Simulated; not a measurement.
Level of theory: DFT PBE, scalar-relativistic, plane waves, PAW. Several structures of Te2Pt from a search were relaxed, and the powder pattern of one of them was computed from 10° to 70° in 2θ (λ = 1.5406 Å).

Cu Kα1 powder pattern (kinematic, no thermal factors).
2θ (°) (relative intensity): 20.57 (69), 24.99 (1), 26.47 (64), 26.50 (17), 29.67 (63), 30.97 (50), 34.54 (1), 37.80 (37), 40.85 (100), 41.85 (19), 43.06 (33), 43.44 (16), 45.87 (45), 47.34 (2), 48.17 (15), 48.79 (9), 50.49 (14), 51.27 (6), 53.48 (2), 53.97 (20), 55.33 (9), 56.12 (8), 60.65 (11), 61.60 (12), 61.64 (7), 62.82 (11), 64.54 (19), 64.78 (2), 66.43 (8), 68.48 (12), 68.97 (3), 69.11 (4)

Question: Which structure gives it?
A. Space group R-3m (No. 166), trigonal, a = 4.030 Å, c = 18.672 Å. Te is surrounded by 3 Pt at 2.71 Å; Pt has 6 Te at 2.71 Å.
B. Space group Pa-3 (No. 205), cubic, a = 6.685 Å. Te is surrounded by 3 Pt at 2.75 Å and 1 Te at 3.14 Å; Pt is surrounded by 6 Te at 2.75 Å.
C. Space group Pnnm (No. 58), orthorhombic, a = 5.625 Å, b = 6.722 Å, c = 4.198 Å. Te is surrounded by 3 Pt at 2.74–2.78 Å and 1 Te at 3.15 Å; Pt is surrounded by 6 Te at 2.74–2.78 Å.

Answer: C. Its strongest line, at 2θ = 40.85°, has d = λ/(2 sin θ) = 2.207 Å and is the (2 1 1) reflection of the conventional Pnnm cell with a = 5.625 Å, b = 6.722 Å, c = 4.198 Å. The others have their strongest lines at 32.0° (R-3m); 44.9° (Pa-3). In energy it lies 129 meV/atom above the lowest of those shown.

These are computed cells and needn't be stable.

Timing: 3 of the runs behind this (PBE cell relaxation; inputs of 3 to 12 atoms) needed 47 s to 6 min of wall time each, on one thread of Intel Xeon at 2.7 GHz. Launch command: `dft run input.yaml --threads 1 --pin off --max-ram 2560MiB --backend cpu --events-out ev --progress --plain --runs-dir out`. The hosts were shared, so the times are rough. The program was a development build.
